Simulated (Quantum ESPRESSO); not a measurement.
TiAs, 2 atoms in the cell. The structure is cubic, space group F-43m (No. 216). Conventional cell: a = 5.763 Å, b = 5.763 Å, c = 5.763 Å, α = 90.00°, β = 90.00°, γ = 90.00°. Ti (site symmetry -43m) is surrounded by 4 As at 2.50 Å. Around As (site symmetry -43m) lie 4 Ti at 2.50 Å. The cell was built by a generator and needn't be a form met in nature.

| Quantity | Value |
| --- | --- |
| Program | Quantum ESPRESSO 7.5 |
| Task | single point |
| Functional | PBE |
| Potentials or basis | SSSP 1.3 efficiency PBE |
| Cutoff | 748 eV |
| Density cutoff | 5987 eV |
| k mesh | 8 × 8 × 8 |
| Occupations | fermi-dirac, width 0.05 eV |
| Spin | no spin polarisation |
| Hubbard projectors | ortho-atomic |
| Mixing beta | 0.5 |
| Most SCF iterations | 120 |
| SCF threshold | 4e-10 Ry |

Potentials or basis: SSSP 1.3 efficiency PBE.

Launch:

```sh
$ OMP_NUM_THREADS=1 pw.x -in pw.in > pw.out
```

Hardware: 1 thread of Arm Neoverse V1, with other jobs on the host.

Q: Estimate the wall time of this run.

A: Wall time 23 s on 1 thread of Arm Neoverse V1, with other jobs on the host, peak memory 0.23 GiB. Counts: scf iterations 10, k pools 1, bands 15, k points 29, g dense 50333.
